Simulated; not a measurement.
A free-standing MXene monolayer of Zr₂CO₂ was relaxed with 4 functionals in a PAW code, cell and atoms free, the symmetry of the start kept (meshes: PBE 12×12×1, r2SCAN 12×12×1, PBEsol 12×12×1, LDA 12×12×1). All values are calculated for a non-magnetic cell, which may be hypothetical.

The PBE result:
```
C Zr O
1.0
     3.30716    0.00000    0.00000
    -1.65358    2.86409    0.00000
     0.00000    0.00000   33.20000
C Zr O
1 2 2
Cartesian
  0.0000 0.0000 10.0000
  0.0000 1.9094 11.3981
  1.6536 0.9547 8.6019
  1.6536 0.9547 12.3169
  0.0000 1.9094 7.6831
```
Two periodic directions, a and b.

In-plane lattice: a = 3.307 Å, b = 3.307 Å, γ = 120.0°; thickness between the outer nuclei 4.63 Å. C has 6 Zr at 2.37 Å; Zr has 3 O at 2.12 Å and 3 C at 2.37 Å; O has 3 Zr at 2.12 Å.

Q: What lattice does r2SCAN give?

A: a = 3.301 Å; the area differs by -0.3 % from PBE's. C is surrounded by 6 Zr at 2.36 Å; Zr is surrounded by 3 O at 2.11 Å and 3 C at 2.36 Å; O is surrounded by 3 Zr at 2.11 Å.

Q: What lattice does LDA give?

A: a = 3.260 Å; the area differs by -2.8 % from PBE's. C is surrounded by 6 Zr at 2.33 Å; Zr is surrounded by 3 O at 2.09 Å and 3 C at 2.33 Å; O is surrounded by 3 Zr at 2.09 Å.

Q: Held at the r2SCAN cell, what mean stress do LDA and PBE find, and does its sign point to their own minimum?

A: Yes. LDA -6.18 N/m, and its relaxed area is -2.5 % from r2SCAN's; PBE +1.17 N/m, and its relaxed area is +0.3 % from r2SCAN's. Compression counts positive, so a positive stress asks for a larger cell.

Wall times with 5 atoms in the input: LDA single point, 3.3 s; PBE band structure, 4.5 s; LDA relaxation, 20 s; PBEsol relaxation, 21 s; PBE relaxation, 26 s; r2SCAN relaxation, 41 s. They ran on 4 threads of Arm Neoverse V2. Launch command: `dft run input.yaml --threads 4 --pin off --max-ram 5529MiB --backend cpu --events-out ev --progress --plain --runs-dir out`. This isn't a like-for-like benchmark. The hosts were shared, and the program was a development build.
